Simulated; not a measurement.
# Structure search: one YLu2F candidate

Method: DFT PBE, scalar-relativistic, plane waves, PAW. Cutoff 420 eV, Gaussian smearing, Γ-centred meshes. Cell and atoms relax first on a coarse mesh and then on a finer one. In between, the cell is made exact in the group found at 0.06 Å. In metals the finer mesh still leaves noise of several meV/atom or more. The steps can't lower the symmetry of their start. No spin polarisation.

The guess for YLu2F was made by a generator: random cell by space group and Wyckoff sites (R-3m, No. 166). Lengths were set from tabulated atomic sizes, so they are only a guess.

```
CELL_PARAMETERS angstrom
2.69930 1.55844 3.20066
-2.69930 1.55844 3.20066
0.00000 -3.11689 3.20066
ATOMIC_POSITIONS crystal
Y 0.00000 0.00000 0.00000
Lu 0.67505 0.67505 0.67505
Lu 0.32495 0.32495 0.32495
F 0.50000 0.50000 0.50000
```

The zero of energy is the elements' standard structures at the same level (F₂ as a molecule); no fitted shifts are applied.

Task: Which structure results?

Result: The symmetry stays R-3m (No. 166). The volume per atom grows by 55.5 %, from 20.2 to 31.4 Å³. The shortest distance goes from 1.68 Å (Lu–F) to 2.05 Å (Lu–F). The energy falls by about 1.4 eV/atom (the start's value is from the coarse mesh). Conventional cell: a = 6.125 Å, c = 11.598 Å. Y is surrounded by 8 Lu at 3.54–3.75 Å and 6 F at 4.03 Å; Lu has 1 F at 2.05 Å, 4 Y at 3.54–3.75 Å, 3 Lu at 3.54 Å, 3 F at 3.97 Å and 1 Lu at 4.10 Å; F is surrounded by 2 Lu at 2.05 Å, 6 Lu at 3.97 Å and 6 Y at 4.03 Å.

Space group R-3m:H (No. 166). a = 6.125 Å, b = 6.125 Å, c = 11.598 Å, α = 90.00°, β = 90.00°, γ = 120.00°
| atom | site | symmetry | x | y | z |
| --- | --- | --- | --- | --- | --- |
| Y | 3a | -3m | 0.0000 | 0.0000 | 0.0000 |
| Lu | 6c | 3m | 0.3333 | 0.6667 | 0.3436 |
| F | 3b | -3m | 0.3333 | 0.6667 | 0.1667 |

Task: Give its energy and gap.

Result: The energy over the elements is −0.61 eV/atom and the gap on the 12×12×12 mesh of the 4-atom cell is 0 eV (a metal).

The last run used Gaussian smearing of 0.10 eV. The cell is a metal run without spin; a magnetic state may lie lower. Symmetry constrained the relaxation, so the result can be a saddle point. In all, the 3 runs took 9.2 min on 1 thread of Arm Neoverse V1 (shared host). Another cell of YLu2F relaxed alike, in P4/mmm, lies 127 meV/atom lower, so this cell isn't the stable form at this level.
